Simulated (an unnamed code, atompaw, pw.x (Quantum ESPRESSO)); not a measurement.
# pw.x on fcc Pt: one setting changed

Potential: PAW, atompaw 4.2.0.5, LDA (PW92); core [Kr] 4d10 4f14, reference 5s2 5p6 5d9 6s1 6p0; waves: 5s (bound): rc 2.10 bohr; 6s (bound): rc 1.45 bohr; 5p (bound): rc 1.40 bohr; 6p (bound, empty): rc 2.05 bohr; 5d (bound): rc 2.25 bohr; 5d channel at 3.35 Ry: rc 2.25 bohr; local part: bessel scheme, radius 2.05 bohr; core correction: smooth core density matched at 1.75 bohr; augmentation: gaussian compensation charge, radius 1.70 bohr; PAW radius 2.25 bohr; waves and projectors: custom rrkj vanderbiltortho.

The reference run (k-mesh 14³, cutoffs 100/900 Ry, Fermi–Dirac 0.01 Ry, mixing_beta 0.4, conv_thr 1e-9, no spin) gives 3.52 GPa at 14.763 Å³/atom, where all-electron LAPW gives 0.47 GPa. This run, with its own iteration cap, changes ecutwfc to 5, a wrong or extreme entry chosen on purpose.

```
&control
  calculation='scf', prefix='x', pseudo_dir='./', outdir='./tmp', tstress=.true., disk_io='none'
/
&system
  ibrav=0, nat=1, ntyp=1, ecutwfc=5, ecutrho=900, nbnd=17,
  occupations='smearing', smearing='fd', degauss=0.01
/
&electrons
  conv_thr=1e-09, mixing_beta=0.4, electron_maxstep=70
/
ATOMIC_SPECIES
Pt 1.0 Pt.UPF
CELL_PARAMETERS angstrom
  0.00000000 1.94706989 1.94706989
  1.94706989 0.00000000 1.94706989
  1.94706989 1.94706989 0.00000000
ATOMIC_POSITIONS crystal
Pt 0.0000 0.0000 0.0000
K_POINTS automatic
14 14 14 0 0 0
```

```bash
pw.x < Pt.scf.in > Pt.scf.out
```

How does the run end?

It stops with "memory_report: more bands than PWs!".

```
Message from routine setup:
     using ibrav=0 with symmetry is DISCOURAGED, use correct ibrav instead
     lattice parameter (alat)  =       5.2035  a.u.
     unit-cell volume          =      99.6257 (a.u.)^3
     number of electrons       =        18.00
     number of Kohn-Sham states=           17
     kinetic-energy cutoff     =       5.0000  Ry
     charge density cutoff     =     900.0000  Ry
     scf convergence threshold =      1.0E-09
     Exchange-correlation= SLA PW NOGX NOGC
     number of k points=   104  Fermi-Dirac smearing, width (Ry)=  0.0100
     Error in routine memory_report (1):
     more bands than PWs!
```

The run took about 1 s on one core of a shared host (AMD EPYC 7R43 64-Core Processor, 256 threads, 1004 GiB, load 147).

Quantum ESPRESSO was version 7.5.
